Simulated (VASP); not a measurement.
CoSi2, 6 atoms in the cell. The cell holds a slab with vacuum, 6 atoms: a = 3.867 Å, b = 3.867 Å, c = 29.830 Å, α = 90.00°, β = 90.00°, γ = 120.00°. The cell was built by a generator and needn't be a form met in nature.

* Program: VASP 6.6.1
* Task: work function
* Functional: PBE
* Potentials or basis: VASP PAW PBE potentials, release 64 (Si, Co)
* Cutoff: 520 eV
* k mesh: 10 × 10 × 1
* Occupations: methfessel-paxton, width 0.1 eV
* Spin: no spin polarisation
* Dipole correction: yes
* Further INCAR settings: ALGO = Normal; EDIFF = 1e-06

Potentials or basis: VASP PAW PBE potentials, release 64 (Si, Co).

Command:

```bash
$ cat potpaw_PBE.64/Si/POTCAR potpaw_PBE.64/Co/POTCAR > POTCAR
$ mpirun -np 2 vasp_std > vasp.out
```

Hardware: 2 MPI ranks on Intel(R) Xeon(R) Platinum 8259CL CPU @ 2.50GHz (Skylake/Cascade Lake), with other jobs on the host.

Q: How long does it take, and how much memory?

A: Run time: 2.4 min on 2 MPI ranks on Intel(R) Xeon(R) Platinum 8259CL CPU @ 2.50GHz (Skylake/Cascade Lake) (shared host), peak memory 0.49 GiB a rank. Counts: scf iterations 25, k points 14.
